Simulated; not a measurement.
What a trial cell of BaP2Ir2 relaxes into

Theory: DFT PBE, scalar-relativistic, plane waves, PAW. Cutoff 420 eV, Γ-centred k mesh, Gaussian smearing, no spin polarisation in the final step.

BaP2Ir2 was placed on the sites of a reported KCu2Se2 cell (Fmmm, No. 69), with Ba in place of K, P in place of Cu, Ir in place of Se, at a guessed volume.

```
Ba P Ir
1.0
     0.00000    2.72804    6.55027
     2.71460    0.00000    6.55027
     2.71460    2.72804    0.00000
Ba P Ir
1 2 2
Direct
  0.50000 0.50000 0.50000
  0.25000 0.25000 0.25000
  0.75000 0.75000 0.75000
  0.14280 0.14280 0.85720
  0.85720 0.85720 0.14280
```

Cell and atoms relax at zero pressure; the relaxation can't lower the symmetry of the start. After a coarse first stage the cell is made exact in the group found at 0.06 Å.

Formation energies are uncorrected and refer to the elements' standard structures at the same level.

Problem. What does it relax into?

Solution. It ends in I4/mmm (No. 139). The result has the ThCr2Si2 structure. Conventional cell: a = 4.411 Å, c = 9.807 Å. Ba has 8 P at 3.30 Å and 10 Ir at 3.42–3.45 Å; P has 4 Ir at 2.41 Å; Ir has 4 P at 2.41 Å.

Space group I4/mmm (No. 139). a = 4.411 Å, b = 4.411 Å, c = 9.807 Å, α = 90.00°, β = 90.00°, γ = 90.00°
```csv
atom,site,symmetry,x,y,z
Ba,2b,4/mmm,0.5000,0.5000,0.0000
P,4d,-4m2,0.0000,0.5000,0.2500
Ir,4e,4mm,0.0000,0.0000,0.1509
```

Problem. What are its volume, energy, density and gap?

Solution. The volume per atom is 19.08 Å³ and the density is 10.16 g/cm³. The energy over the elements is -0.66 eV/atom. The gap on the 12×12×12 mesh is 0 eV (a metal).

The final run used a 12×12×12 mesh on its 5-atom cell and 0.10 eV smearing. For metals, differences of a few meV/atom aren't resolved. Spin–orbit coupling is left out. A structure relaxed within its symmetry needn't be a true minimum.

Cost: 3 runs of about 5.6 core-minutes in all, on Arm Neoverse V1 (shared hosts).